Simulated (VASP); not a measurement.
# WS2 in VASP: single point with PBEsol+D3(BJ)

Aim: the single point of WS2 with PBEsol+D3(BJ).

All numbers are computed with VASP 6.6.1; they aren't measurements. Logs are shortened: lines on timing, memory, paths and dates and some standing lists are left out, and cuts for length are marked.

### Step 1. Starting point

The cell holds a slab with vacuum, 3 atoms: a = 3.150 Å, b = 3.150 Å, c = 24.540 Å, α = 90.00°, β = 90.00°, γ = 120.00°.

The cell was built by a generator and needn't be a form met in nature.

### Step 2. Single point, PBEsol+D3(BJ)

INCAR

```
PREC = Accurate
ENCUT = 520
EDIFF = 1E-6
ISMEAR = 0
SIGMA = 0.04
LREAL = F
LASPH = T
NELM = 100
ALGO = Normal
ISIF = 2
LWAVE = F
LCHARG = F
LDIPOL = T
IDIPOL = 3
DIPOL = 0.5 0.5 0.380
GGA = PS
IVDW = 12
NBANDS = 20
```

KPOINTS

```
Automatic mesh
0
Gamma
  12 12 1
```

POSCAR

```
WS2
1.0
    3.1496203250      0.0000000000      0.0000000000
   -1.5748101625      2.7276512137      0.0000000000
    0.0000000000      0.0000000000     24.5400000000
S W
2 1
Direct
    0.6666666667      0.3333333333      0.3163667093
    0.6666666667      0.3333333333      0.4435930074
    0.3333333333      0.6666666667      0.3800033138
```

Potentials or basis: VASP PAW PBE potentials, release 64 (S, W_sv).

Launch:

```
$ cat potpaw_PBE.64/S/POTCAR potpaw_PBE.64/W_sv/POTCAR > POTCAR
$ mpirun -np 1 vasp_std > vasp.out
```

OUTCAR:

```text
PREC = Accurate
   ENCUT = 520
   EDIFF = 1E-6
   ISMEAR = 0
   LREAL = F
   LASPH = T
   NELM = 100
   ISIF = 2
   GGA = PS
   IVDW = 12
 IVDW          = 12

 ion  position               nearest neighbor table
   1  0.667  0.333  0.316-   3 2.40   3 2.40   3 2.40
   2  0.667  0.333  0.444-   3 2.40   3 2.40   3 2.40
   3  0.333  0.667  0.380-   2 2.40   2 2.40   2 2.40   1 2.40   1 2.40   1 2.40

  LATTYP: Found a hexagonal cell.
 ALAT       =     3.1496203250
 C/A-ratio  =     7.7914153034

  Lattice vectors:

 A1 = (   3.1496203250,   0.0000000000,   0.0000000000)
 A2 = (  -1.5748101625,   2.7276512137,   0.0000000000)
 A3 = (   0.0000000000,   0.0000000000,  24.5400000000)

Analysis of symmetry for initial positions (statically):
=====================================================================
 Subroutine PRICEL returns:
 Original cell was already a primitive cell.

 Routine SETGRP: Setting up the symmetry group for a
 hexagonal supercell.

 Subroutine GETGRP returns: Found  6 space group operations
 (whereof  6 operations were pure point group operations)
 out of a pool of 24 trial point group operations.

The static configuration has the point symmetry C_3v.

Analysis of symmetry for dynamics (positions and initial velocities):
=====================================================================
 Subroutine PRICEL returns:
 Original cell was already a primitive cell.

 Routine SETGRP: Setting up the symmetry group for a
 hexagonal supercell.

 Subroutine GETGRP returns: Found  6 space group operations
 (whereof  6 operations were pure point group operations)
 out of a pool of 24 trial point group operations.

The dynamic configuration has the point symmetry C_3v.

 Subroutine INISYM returns: Found  6 space group operations
 (whereof  6 operations are pure point group operations),
 and found     1 'primitive' translations

----------------------------------------------------------------------------------------

                                     Primitive cell

  volume of cell :     210.8248

  direct lattice vectors                    reciprocal lattice vectors
     3.149620325  0.000000000  0.000000000     0.317498586  0.183307894  0.000000000
    -1.574810162  2.727651214  0.000000000     0.000000000  0.366615788  0.000000000
     0.000000000  0.000000000 24.540000000     0.000000000  0.000000000  0.040749796

  length of vectors
     3.149620325  3.149620325 24.540000000     0.366615788  0.366615788  0.040749796

  position of ions in fractional coordinates (direct lattice)
     0.666666667  0.333333333  0.316366709
     0.666666667  0.333333333  0.443593007
     0.333333333  0.666666667  0.380003314

  ion indices of the primitive-cell ions
   primitive index   ion index
                 1           1
                 2           2
                 3           3

----------------------------------------------------------------------------------------

 KPOINTS: Automatic mesh

Automatic generation of k-mesh.
 Grid dimensions read from file:
 generate k-points for:   12   12    1

 Generating k-lattice:

  Cartesian coordinates                     Fractional coordinates (reciprocal lattice)
     0.026458216  0.015275658  0.000000000     0.083333333 -0.000000000  0.000000000
     0.000000000  0.030551316  0.000000000     0.000000000  0.083333333  0.000000000
     0.000000000  0.000000000  0.040749796     0.000000000  0.000000000  1.000000000

  Length of vectors
     0.030551316  0.030551316  0.040749796

  Shift w.r.t. Gamma in fractional coordinates (k-lattice)
     0.000000000  0.000000000  0.000000000

 Subroutine IBZKPT returns following result:
 ===========================================

 Found     19 irreducible k-points:

 Following reciprocal coordinates:
            Coordinates               Weight
  0.000000  0.000000  0.000000      1.000000
  0.083333  0.000000  0.000000      6.000000
  0.166667  0.000000  0.000000      6.000000
  0.250000  0.000000  0.000000      6.000000
  0.333333  0.000000  0.000000      6.000000
  0.416667  0.000000  0.000000      6.000000
[... 11 lines left out ...]
  0.333333  0.250000  0.000000     12.000000
  0.333333  0.333333  0.000000      2.000000
   k-points           NKPTS =     19   k-points in BZ     NKDIM =     19   number of bands    NBANDS=     20
   number of dos      NEDOS =    301   number of ions     NIONS =      3
   total plane-waves  NPLWV = 110592
   dimension x,y,z NGX =    24 NGY =   24 NGZ =  192
   dimension x,y,z NGXF=    48 NGYF=   48 NGZF=  384
   ions per type =               2   1
   NGX,Y,Z   is equivalent  to a cutoff of  12.67, 12.67, 13.01 a.u.
   NGXF,Y,Z  is equivalent  to a cutoff of  25.34, 25.34, 26.01 a.u.
 SYSTEM =  unknown system
   PREC   = accura    normal or accurate (medium, high low for compatibility)
   ISTART =      0    job   : 0-new  1-cont  2-samecut
   ICHARG =      2    charge: 1-file 2-atom 10-const
   ISPIN  =      1    spin polarized calculation?
   LNONCOLLINEAR =      F non collinear calculations
   LSORBIT =      F    spin-orbit coupling
   LASPH  =      T    aspherical Exc in radial PAW
   ENCUT  =  520.0 eV  38.22 Ry    6.18 a.u.   5.86  5.86 45.63*2*pi/ulx,y,z
   NELM   =    100;   NELMIN=  2; NELMDL= -5     # of ELM steps
   EDIFF  = 0.1E-05   stopping-criterion for ELM
   LREAL  =      F    real-space projection
   EDIFFG = 0.1E-04   stopping-criterion for IOM
   NSW    =      0    number of steps for IOM
   IBRION =     -1    ionic relax: 0-MD 1-quasi-New 2-CG
   NFREE  =      0    steps in history (QN), initial steepest desc. (CG)
   ISIF   =      2    stress and relaxation
   ISYM   =      2    0-nonsym 1-usesym 2-fastsym
   POTIM  = 0.5000    time-step for ionic-motion
   TEBEG  =    0.0;   TEEND  =   0.0 temperature during run
   PSTRESS=    0.0 pullay stress
   NELECT =      26.0000    total number of electrons
   NUPDOWN=      -1.0000    fix difference up-down
   EMIN   =  10.00;   EMAX   =-10.00  energy-range for DOS
   EFERMI =   0.00;   METHOD = LEGACY
   ISMEAR =     0;   SIGMA  =   0.04  broadening in eV -4-tet -1-fermi 0-gaus
   EFERMI_NEDOS =   21; number of points for ismear=-14 and -15
   IALGO  =     38    algorithm
   IMIX   =      4    mixing-type and parameters
     AMIX     =   0.40;   BMIX     =  1.00
     AMIX_MAG =   1.60;   BMIX_MAG =  1.00
  volume/ion in A,a.u.               =      70.27       474.24
  Fermi-wavevector in a.u.,A,eV,Ry     =   0.814877  1.539894  9.034603  0.664025
  Thomas-Fermi vector in A             =   1.924863
   LORBIT       =      0    0 simple, 1 ext, 2 COOP (PROOUT), +10 PAW based schemes
   GGA     = PS    functional components
   LHFCALC =     F    Hartree Fock is set to
   AEXX    =    0.0000 exact exchange contribution
   IVDW    =    12    specifies the selected vdW correction
   LEPSILON=     F    determine dielectric tensor
   LRPA    =     F    only Hartree local field effects (RPA)
 non-spin polarized calculation
 Gauss-broadening in eV      SIGMA  =   0.04
  energy-cutoff  :      520.00
  volume of cell :      210.82
 maximum number of plane-waves:      5700
 NGX is ok and might be reduce to    24
   NGX = 11   NGY = 11   NGZ = 91

 dipolmoment           0.000000      0.000000     -0.000025 electrons x Angstroem

 number of electron      25.9999996 magnetization

 dipolmoment           0.000000      0.000000      0.000037 electrons x Angstroem

 Free energy of the ion-electron system (eV)
  ---------------------------------------------------
  ext. energy  EPLUGINS =         0.00000000
  ---------------------------------------------------
  free energy    TOTEN  =       -25.24771697 eV

  energy without entropy =      -25.24771697  energy(sigma->0) =      -25.24771697

 E-fermi :  -2.3894     XC(G=0):  -3.1931

 val. band max:       -2.5753785695   @ k =   0.3333   0.3333   0.0000
 cond. band min:      -0.6640904345   @ k =   0.3333   0.3333   0.0000
 fundamental gap:      1.9112881350
 Fermi energy:        -2.3894053746

 k-point     1 :       0.0000    0.0000    0.0000
  band No.  band energies     occupation
      1     -76.4756      2.00000
      2     -40.7531      2.00000
      3     -40.5643      2.00000
      4     -40.5643      2.00000
      5     -17.4678      2.00000
      6     -15.7545      2.00000
[... 12 lines left out ...]
     19       2.8629      0.00000
     20       3.0712      0.00000

 k-point     2 :       0.0833    0.0000    0.0000
  band No.  band energies     occupation
      1     -76.4742      2.00000
      2     -40.7484      2.00000
      3     -40.5902      2.00000
      4     -40.5702      2.00000
      5     -17.3470      2.00000
      6     -15.7107      2.00000
[... 12 lines left out ...]
     19       3.0036      0.00000
     20       3.3700      0.00000

 k-point     3 :       0.1667    0.0000    0.0000
  band No.  band energies     occupation
      1     -76.4706      2.00000
      2     -40.7356      2.00000
      3     -40.6604      2.00000
      4     -40.5866      2.00000
      5     -17.0025      2.00000
      6     -15.5864      2.00000
[... 12 lines left out ...]
     19       3.4125      0.00000
     20       3.8742      0.00000

 k-point     4 :       0.2500    0.0000    0.0000
  band No.  band energies     occupation
      1     -76.4657      2.00000
      2     -40.7550      2.00000
      3     -40.7180      2.00000
      4     -40.6088      2.00000
      5     -16.4897      2.00000
      6     -15.4033      2.00000
[... 314 lines left out ...]
 k-point    18 :       0.3333    0.2500    0.0000
  band No.  band energies     occupation
      1     -76.4541      2.00000
      2     -40.8752      2.00000
      3     -40.7622      2.00000
      4     -40.6762      2.00000
      5     -14.9657      2.00000
      6     -14.8393      2.00000
[... 12 lines left out ...]
     19       5.2629      0.00000
     20       6.6187      0.00000

 k-point    19 :       0.3333    0.3333    0.0000
  band No.  band energies     occupation
      1     -76.4534      2.00000
      2     -40.8455      2.00000
      3     -40.8077      2.00000
      4     -40.6739      2.00000
      5     -14.8651      2.00000
      6     -14.7938      2.00000
[... 12 lines left out ...]
     19       4.6108      0.00000
     20       6.8063      0.00000

------------------------ aborting loop because EDIFF is reached ----------------------------------------

 vacuum level on the upper side and lower side of the slab       (xc-potential included)        -0.006        -0.006

 Edisp (eV)   -0.74539

 E8    (eV) :    -0.5024

  FORCE on cell =-STRESS in cart. coord.  units (eV):
  Direction    XX          YY          ZZ          XY          YZ          ZX
  --------------------------------------------------------------------------------------
  -------------------------------------------------------------------------------------
  Total      -0.73972    -0.73972     0.15865    -0.00000     0.00000     0.00000
  in kB      -5.62157    -5.62157     1.20571    -0.00000     0.00000     0.00000
  external pressure =       -3.35 kB  Pullay stress =        0.00 kB

 VOLUME and BASIS-vectors are now :
 -----------------------------------------------------------------------------
  energy-cutoff  :      520.00
  volume of cell :      210.82
      direct lattice vectors                 reciprocal lattice vectors
     3.149620325  0.000000000  0.000000000     0.317498586  0.183307894  0.000000000
    -1.574810162  2.727651214  0.000000000     0.000000000  0.366615788  0.000000000
     0.000000000  0.000000000 24.540000000     0.000000000  0.000000000  0.040749796

 POSITION                                       TOTAL-FORCE (eV/Angst)
 -----------------------------------------------------------------------------------
      1.57481      0.90922      7.76364         0.000000     -0.000000     -0.050732
      1.57481      0.90922     10.88577        -0.000000      0.000000      0.070276
     -0.00000      1.81843      9.32528        -0.000000     -0.000000     -0.019544
 -----------------------------------------------------------------------------------
    total drift:                                0.000000     -0.000000      0.000014

  FREE ENERGIE OF THE ION-ELECTRON SYSTEM (eV)
  ---------------------------------------------------
  free  energy   TOTEN  =       -25.9931085328 eV

  energy  without entropy=      -25.9931085328  energy(sigma->0) =      -25.99310853

 vacuum level on the upper side and lower side of the slab         3.139         3.138
```

Run time: 78 s. Hardware: 1 thread of AMD EPYC 9R45 (Zen 5), shared host; peak memory 0.31 GiB.

Results:

| Property | Result |
| --- | --- |
| Free energy | -25.9931 eV |
| Largest force | 0.070 eV/Å |
| Band gap on the k mesh | 1.91 eV, direct |
| Dispersion energy per atom | -0.248 eV |

Forces on the atoms (eV/Å):
```
S    0.000  0.000 -0.051
S    0.000  0.000  0.070
W    0.000  0.000 -0.020
```

Levels at points of the mesh, in eV from the valence-band top:
```
           k point  band 11  band 12  band 13  band 14  band 15  band 16
(0.00, 0.00, 0.00)    -1.59    -1.59    -0.10     2.99     2.99     3.18
(0.50, 0.00, 0.00)    -2.16    -1.21    -0.96     2.99     3.43     4.10
```

Caveat: the PAW data sets were made with another functional, which shifts forces and pressure a little; spin-orbit coupling is left out, which moves the levels of the heavy elements. Expect the measured gap to be larger: semilocal functionals such as PBEsol lack the derivative discontinuity.
